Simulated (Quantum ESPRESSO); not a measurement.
Runs of Quantum ESPRESSO 7.5 on ReSe2. The structure is trigonal, space group P-3m1 (No. 164). Conventional cell: a = 3.721 Å, b = 3.721 Å, c = 6.002 Å, α = 90.00°, β = 90.00°, γ = 120.00°. Re (site symmetry -3m) is surrounded by 6 Se at 2.63 Å. Around Se (site symmetry 3m) lie 3 Re at 2.63 Å. The cell comes from a database or a generator and needn't be the stable form of this composition.

| level | form of the LDA correlation | gap on the mesh (eV) | pressure (GPa) | moment (μB) | largest force (eV/Å) |
| --- | --- | --- | --- | --- | --- |
| PBEsol+U | - | 0.96 | -3.5 | 3.00 | 0.81 |
| revPBE+U | - | 1.18 | 2.7 | 3.00 | (c) |
| LDA+U | PZ81 | 0.66 | -6.9 | 3.00 | (d) |
| RPBE+U | - | 1.21 | 3.4 | 3.00 | 0.37 |
| PW91+U | - | 1.08 | (a) | 3.00 | 0.53 |
| PBE+U | - | 1.08 | 0.6 | 3.00 | (b) |

Alike in all rows: task single point; potentials or basis SPMS 1.0 PBE; spin collinear, ferromagnetic start; Re d U = 5 eV; cell as given; k mesh 6 × 6 × 3; cutoff (eV) 952; smearing gaussian 0.05 eV.

Question: Estimate the missing entries.

Answer: (a) 0.5; (b) 0.52; (c) 0.41; (d) 1.11.

Caveats: spin-orbit coupling is left out, which moves the levels of the heavy elements; an odd mesh through Γ misses points on the zone boundary, where band edges often lie; the potentials were made for another functional, which shifts forces and pressure (some runs); this functional lacks dispersion, which binds the layers, so the pressure and a relaxed spacing across them are unreliable (some runs).

A k mesh can miss the band edges, and the runs leave out spin-orbit coupling on Re, Se.

Wall times with 3 atoms in the input: PBE+U single point, 40 s; RPBE+U single point, 40 s; PW91+U single point, 41 s; revPBE+U single point, 41 s; LDA+U single point, 42 s; PBEsol+U single point, 43 s. They ran on 2 MPI ranks of Arm Neoverse V2. Launch command: `OMP_NUM_THREADS=1 mpirun -n 2 pw.x -nk 2 -in pw.in > pw.out`. This isn't a like-for-like benchmark. The hosts were shared with other jobs.
